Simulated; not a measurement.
Computed with DFT PBE, scalar-relativistic, plane waves, PAW. Several structures of Zn4SnN were relaxed, and the powder pattern of one of them was computed from 10° to 70° in 2θ (λ = 1.5406 Å; lines under 1 % are left out).

Cu Kα1 powder pattern (kinematic, no thermal factors).
```csv
2θ (°),relative intensity
21.15,23
24.47,18
34.88,23
41.15,100
43.06,44
50.15,5
55.01,6
56.56,7
62.54,8
66.81,30
```

Problem. Which structure gives it?
A. Space group P6/mmm (No. 191), hexagonal, a = 4.201 Å, c = 6.617 Å. Zn has 3 Zn at 2.43 Å, 1 Zn at 2.66 Å, 3 N at 2.77 Å and 3 Sn at 3.13 Å; around Sn lie 12 Zn at 3.13 Å and 2 N at 3.31 Å; N has 12 Zn at 2.77 Å and 2 Sn at 3.31 Å (long contacts).
B. Space group P4/mmm (No. 123), tetragonal, a = 3.636 Å, c = 7.894 Å. Zn is surrounded by 2 N at 2.31 Å, 4 Zn at 2.57 Å, 1 Zn at 2.84 Å and 2 Sn at 3.11 Å; Sn has 8 Zn at 3.11 Å and 4 Sn at 3.64 Å; N is surrounded by 8 Zn at 2.31 Å.
C. Space group F-43m (No. 216), cubic, a = 7.270 Å. Zn is surrounded by 6 Zn at 2.56–2.59 Å, 3 N at 3.01 Å and 3 Sn at 3.02 Å; Sn has 12 Zn at 3.02 Å and 4 N at 3.15 Å; N has 12 Zn at 3.01 Å and 4 Sn at 3.15 Å (long contacts).
D. Space group Cmmm (No. 65), orthorhombic, a = 5.536 Å, b = 12.399 Å, c = 3.010 Å. Around Zn on a site of symmetry m2m lie 2 N at 2.05 Å, 5 Zn at 2.67–2.77 Å, 2 Zn at 3.01 Å and 2 Sn at 3.10 Å; around Sn lie 2 Sn at 3.01 Å, 4 Zn at 3.10 Å and 4 N at 3.15 Å; around N lie 4 Zn at 2.05 Å, 2 N at 3.01 Å and 4 Sn at 3.15 Å; 1 more site not described.

Solution. C. Its strongest line, at 2θ = 41.15°, has d = λ/(2 sin θ) = 2.192 Å and is the (3 1 1) reflection of the conventional F-43m cell with a = 7.270 Å. The others have their strongest lines at 36.7° (A); 41.9° (B); 33.1° (D).

The cells needn't be stable.
